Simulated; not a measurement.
Structures of CdW: which is lowest?

Plane-wave DFT with scalar-relativistic PAW potentials, cutoff 420 eV, Γ-centred meshes chosen by cell and gap, Gaussian smearing with energies taken to zero width. Every cell was relaxed (cell and atoms) in a run of its own, within the symmetry of its start. Functional: PBE.

Relaxed structures (starts from databases or built by putting these elements on another compound's sites):
A. P6_3/mmc, 4 atoms in the computed cell, a = 4.129 Å, c = 5.546 Å; sites (symmetry × multiplicity) Cd -3m. × 2, W -6m2 × 2; start: built
B. Fm-3m, 2 atoms in the computed cell, a = 5.457 Å; sites (symmetry × multiplicity) Cd m-3m × 4, W m-3m × 4; start: built

Q: Rank them by energy. Could pressure change the order?

A:
| structure | group | E − E(lowest) (meV/atom) | V (Å³/atom) | gap on mesh (eV) |
| --- | --- | --- | --- | --- |
| A | P6_3/mmc | 0.0 | 20.47 | 0.00 |
| B | Fm-3m | 13.7 | 20.31 | 0.00 |

A is lowest, 14 meV/atom under B. The two lowest differ in volume by under 3 %, too little for a first-order estimate of what pressure does to that pair (other pairs aren't weighed here); with rigid cells even 3 % in favour of the higher one would need about 4 GPa. Other structures may lie lower than all of these, and vibrations aren't counted.

Spin-orbit coupling is left out, which matters for the bands of heavy elements.

Of two timed runs behind this (PBE cell relaxation; inputs of 2 to 4 atoms), the shorter took 37 s of wall time and the longer 70 s, on one thread of Arm Neoverse V1. Launch command: `dft run input.yaml --threads 1 --pin off --max-ram 2560MiB --backend cpu --events-out ev --progress --plain --runs-dir out`. The hosts were shared, so the times are rough. The program was a development build.
